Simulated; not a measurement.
All numbers below come from DFT PBE, scalar-relativistic, plane waves, PAW. All cells share a 420 eV cutoff and Γ-centred k meshes spaced at most about 0.3 Å⁻¹ (about 0.25 or finer for metals, 2π included). No spin polarisation.

Energies over the elements count from the elements' standard structures at the same level, with no fitted energy shifts.

Temperature and zero-point effects are left out. For metals, differences of a few meV/atom aren't resolved. Kohn–Sham gaps at this level usually fall short of measured ones. The zero gap of In3GaAs4 P-43m, InAs F-43m may come from the functional, which often closes small gaps. The reference form of As is held partly by dispersion forces, which this level lacks.

The competitors are the elements and 9 reference phases of this chemical system (from databases or known types, among them Ga3As, GaAs, In2GaAs3, In3As, In3Ga, InAs, InGa, InGa3), relaxed at the same level; other known phases may be missing.

Question: Suggest a crystal containing In, Ga and As that lies within 0.1 eV/atom of the hull of database phases or under it, and is metallic.

Answer: In₃GaAs₄, space group P-43m (No. 215), at -0.258 eV/atom against the elements, with no gap on its mesh. Around In lie 4 As at 2.67 Å; Ga is surrounded by 4 As at 2.53 Å; As has 1 Ga at 2.53 Å and 3 In at 2.67 Å.

```
CELL_PARAMETERS angstrom
6.07736 0.00000 0.00000
0.00000 6.07736 0.00000
0.00000 0.00000 6.07736
ATOMIC_POSITIONS crystal
In 0.50000 0.00000 0.00000
In 0.00000 0.00000 0.50000
In 0.00000 0.50000 0.00000
Ga 0.50000 0.50000 0.50000
As 0.26006 0.73994 0.26006
As 0.26006 0.26006 0.73994
As 0.73994 0.73994 0.73994
As 0.73994 0.26006 0.26006
```

The lowest competing mixture:

```csv
phase,space group,source,share of atoms,ΔE_f (eV/atom)
GaAs,F-43m (No. 216),COD,0.2500,-0.352
InAs,F-43m (No. 216),COD,0.7500,-0.244
```

The candidate lies 13 meV/atom above it (14 meV/atom from unrounded values). The candidate matches no cell in the subsets of the Crystallography Open Database and the Materials Project at hand. Such a margin is small enough for a metastable phase. Whether it is a true minimum wasn't tested by phonons. The answer needn't be unique; the calculation gave this one.
